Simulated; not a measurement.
# LaF3 (Na3As type): other levels of theory at one geometry

An exercise on one series of results from a longer session: the logs are not shown, and one member is left open.

Method: DFT at several levels, plane waves, PAW.

1 further run of the same task is left out (set aside as unsound or not needed).

## The system as given

The structure is hexagonal, space group P6_3/mmc (No. 194). Conventional cell: a = 4.198 Å, b = 4.198 Å, c = 7.385 Å, α = 90.00°, β = 90.00°, γ = 120.00°. La (site symmetry -6m2) has 11 F at 2.42 to 2.73 Å as nearest neighbours. F (site symmetry -6m2) has 3 La at 2.42 Å as nearest neighbours. F (site symmetry 3m) is surrounded by 4 La at 2.43 to 2.73 Å.

Coordinates:

```xyz
8
Lattice="4.1982 0.0000 0.0000 -2.0991 3.6357 0.0000 0.0000 0.0000 7.3846" Properties=species:S:1:pos:R:3 pbc="T T T"
La    0.0000    2.4238    1.8461
La    2.0991    1.2119    5.5384
F     0.0000    0.0000    1.8461
F     0.0000    0.0000    5.5384
F     0.0000    2.4238    6.8052
F     2.0991    1.2119    3.1129
F     2.0991    1.2119    0.5794
F     0.0000    2.4238    4.2717
```

An earlier run at PBE left this cell at 14.089 Å³/atom and 0.01 GPa (8×8×4 mesh), gap on the mesh 5.81 eV.

Levels to run: PBE+SOC; r²SCAN; PBEsol; LDA. Hardware: 4 threads of Arm Neoverse V1, shared host.

The first run:

input.yaml

```yaml
crystal:
  lattice:
    - [4.1981500116, 1.0e-10, 0.0]
    - [-2.0990750058, 3.6357045589, 0.0]
    - [0.0, 0.0, 7.3845925415]
  atoms:
    - { symbol: La, position: [0.3333333333, 0.6666666667, 0.25] }
    - { symbol: La, position: [0.6666666667, 0.3333333333, 0.75] }
    - { symbol: F, position: [0.0, 0.0, 0.25] }
    - { symbol: F, position: [0.0, 0.0, 0.75] }
    - { symbol: F, position: [0.3333333333, 0.6666666667, 0.9215400707] }
    - { symbol: F, position: [0.6666666667, 0.3333333333, 0.4215400707] }
    - { symbol: F, position: [0.6666666667, 0.3333333333, 0.0784599293] }
    - { symbol: F, position: [0.3333333333, 0.6666666667, 0.5784599293] }
basis:
  ecutwfc: 420
  ecutrho_ratio: 4
kpoints:
  mp_grid: { grid: [8, 8, 4] }
hamiltonian:
  xc: pbe
scf:
  occupations: { method: gaussian, width: 0.05 }
output:
  forces: true
  stress: true
  eigenvalues: true
  populations: true
  hubbard: { sites: [{ species: La, l: f }] }
  dos: { projected: true, de: 0.02 }
  write_density: true
  write_potential: true
  elf: true
  volumetric_format: npy
magnetization:
  noncollinear: true
  spin_orbit: true
```

Run with:

```sh
dft run input.yaml --threads 4 --pin off --max-ram 8192MiB --backend cpu --events-out ev --progress --plain --runs-dir out
```

Steps of the session up to this table: PBE+SOC; r²SCAN; PBEsol; LDA.

One of the session's tables, all rows but one given; the rest of the session is left out.

```
  level  gap on the mesh (eV)  pressure (GPa)
    PBE                  5.81             0.0
    LDA                  5.78            -9.3
 PBEsol                  5.81            -5.0
PBE+SOC                     ?               ?
 r²SCAN                  6.65            -2.7
```

Q: Estimate the row for PBE+SOC from the others.

As computed: gap on the mesh (eV): 5.72; pressure (GPa): 0.0. In the column «gap on the mesh (eV)» it is the lowest.

The pressure runs from -9.3 GPa (LDA) to 0.0 GPa (PBE); a negative pressure means that level wants a smaller cell, a positive one a larger cell. The gap is widest with r²SCAN (6.65 eV) and narrowest with PBE+SOC (5.72 eV). Total energies of different levels have different zeros and can't be compared.

Wall time of the runs with 8 atoms in the input: LDA single point, 3.1 s; PBEsol single point, 3.1 s; r2SCAN single point, 7.6 s; PBE single point, 23 s; PBE single point with spin-orbit coupling, 28 s. They ran on 4 threads of Arm Neoverse V1. The times give a sense of scale, and aren't a controlled comparison. The machines were shared with other jobs. The program was a development build.
